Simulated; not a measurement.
Input

```yaml
crystal:
  lattice:
    - [8.3326193214, 0.0, 0.0]
    - [-4.1663096607, 7.2162600124, 0.0]
    - [0.0, 0.0, 4.9847302742]
  atoms:
    - { symbol: Rb, position: [1.0, 0.0, 0.0] }
    - { symbol: Rb, position: [0.3333333333, 0.6666666667, 0.5] }
    - { symbol: Rb, position: [0.6666666667, 0.3333333333, 0.5] }
hamiltonian:
  xc: revpbe
  pseudopotentials:
    kind: paw
    paw:
      Rb: "pseudopotentials/Rb.paw"
basis:
  ecutwfc: 420
  fft_grid_basis: typed
kpoints:
  mp_grid: { grid: [6, 6, 9], shift: [0, 0, 0] }
magnetization:
  spin_polarized: false
scf:
  occupations: { method: fermi_dirac, width: 0.1 }
```

Terminal output

```
Engine: dft, x86_64-unknown-linux-gnu
Pseudopotentials: kind: paw
Pseudopotential: Rb, paw, valence charge 9, recommended cutoff 420 eV (normal) 
Functional definition: revPBE
  parameter kappa = 1.245
  parameter beta = 0.06672455060314922
  exchange = pbe_x(kappa = kappa, mu = beta*pi^2/3)
  correlation = pbe_c(beta = beta)
Crystal: 3 atoms, lattice volume = 299.734 Å³
Basis set: ecut = 420 eV, 5837 PW (Γ)
Bands: 18, of which v1, the nominal top of the filled ones, is band 14 counted from 1 (13 counted from 0)
Symmetry: 24 space group operations
Space group: P6/mmm (ITA 191), of the structure as read, at distance tolerance 6.7e-5 Å
k-points: 35 of 324
Non-local potential: Rb, projectors of the file, l = 0: 3, l = 1: 2, l = 2: 2
PAW form: soft (Blöchl's): semilocal exchange-correlation on the pseudo side does not see the compensation charge
PAW frozen core: Rb, regenerated for the run's functional, and the local potential with it (the file was generated under x = pbe(κ = 0.804, μ = 0.2195149727645171), c = pbe(β = 0.06672455060314922))
PAW one-centre angular grid: Rb, 110 points (default); XC on 64 Gauss nodes
Initial density: superposition of atomic densities (neutral atoms: chi_scale 0, normalization atom), corrected by the library's trained network
Initial wavefunctions: pseudopotential atomic-orbital guess
Functional: x = revpbe(κ = 1.245, μ = 0.2195149727645171), c = pbe(β = 0.06672455060314922)
SCF iter   1: F=—  HF=-9816.605571 eV  |F-HF|=—  |Δ(HF+E_count)|=         —  Δρ=8.04e-4  dr2=3.21e-3  ethr=1.77e-3  ⟨swp⟩=7.8  Hψ=3358  notcnv=0
SCF iter   2: F=—  HF=-9816.607442 eV  |F-HF|=—  |Δ(HF+E_count)|=   1.87e-3  Δρ=5.82e-4  dr2=2.09e-3  ethr=1.19e-5  ⟨swp⟩=2.5  Hψ=1314  notcnv=0
SCF iter   3: F=—  HF=-9816.607676 eV  |F-HF|=—  |Δ(HF+E_count)|=   2.35e-4  Δρ=1.97e-4  dr2=3.20e-4  ethr=7.72e-6  ⟨swp⟩=2.0  Hψ=693  notcnv=0
SCF iter   4: F=—  HF=-9816.607660 eV  |F-HF|=—  |Δ(HF+E_count)|=   1.65e-5  Δρ=7.00e-5  dr2=8.39e-5  ethr=1.19e-6  ⟨swp⟩=1.9  Hψ=688  notcnv=0
SCF iter   5: F=—  HF=-9816.607536 eV  |F-HF|=—  |Δ(HF+E_count)|=   1.24e-4  Δρ=1.98e-5  dr2=2.25e-6  ethr=3.11e-7  ⟨swp⟩=2.0  Hψ=723  notcnv=0
SCF iter   6: F=—  HF=-9816.607537 eV  |F-HF|=—  |Δ(HF+E_count)|=   1.16e-6  Δρ=6.64e-6  dr2=1.34e-7  ethr=8.35e-9  ⟨swp⟩=2.4  Hψ=1145  notcnv=0
SCF iter   7: F=-9816.607537 eV  HF=-9816.607537 eV  |F-HF|=1.50e-8  |Δ(HF+E_count)|=   2.44e-7  Δρ=1.99e-6  dr2=1.55e-8  ethr=3.70e-10  ⟨swp⟩=2.2  Hψ=1268  notcnv=0
SCF 1 converged in 7 iterations: F = -9816.607537 eV  dr2 = 1.55e-8
SCF converged after 7 iterations
Free energy (F): -9816.607537 eV
Harris-Foulkes:  -9816.607537 eV  (|F-HF|=1.50e-8)
Internal energy: -9816.513373 eV  (E = F + TS)
E sigma→0 (E₀):  -9816.560455 eV
Entropy (-TS):   -0.094165 eV (-31.388 meV/atom)
Fermi energy:    1.682987 eV
--- Per-component energies (eV) ---
  E_band       = -366.555839
  E_kinetic    = 572.314769
  E_local      = -2184.844047  (includes V_loc(G=0)·N_el)
  E_nonlocal   = 518.057295
  E_hartree    = 621.390834
  E_xc         = -389.112097
  E_vxc        = -405.698857  (∫ρ·V_xc dr)
  E_paw        = -7866.846309  (= ΣΔE_a)
  E_vpaw       = -109.167048  (= ΣTr[D̂ρ^β])
  E_aug_tail   = -0.000002  (compensation charges beyond the density's cutoff)
  E_ewald      = -1087.331857
  E_core_change = -0.141958  (= ΣΔE_core)
  E_smearing   = -0.094165  (= −TS)
  E_closure    = -0.000000  (closes the sum)
  Σ components = -9816.607537   (vs F -9816.607537, Δ=0.00e0)
```

Time and hardware: the run behind this (3 atoms in its input) took 1.8 s (wall time) on 2 threads of Intel Xeon 6975P-C (Granite Rapids). The host was shared, and the program was a development build.
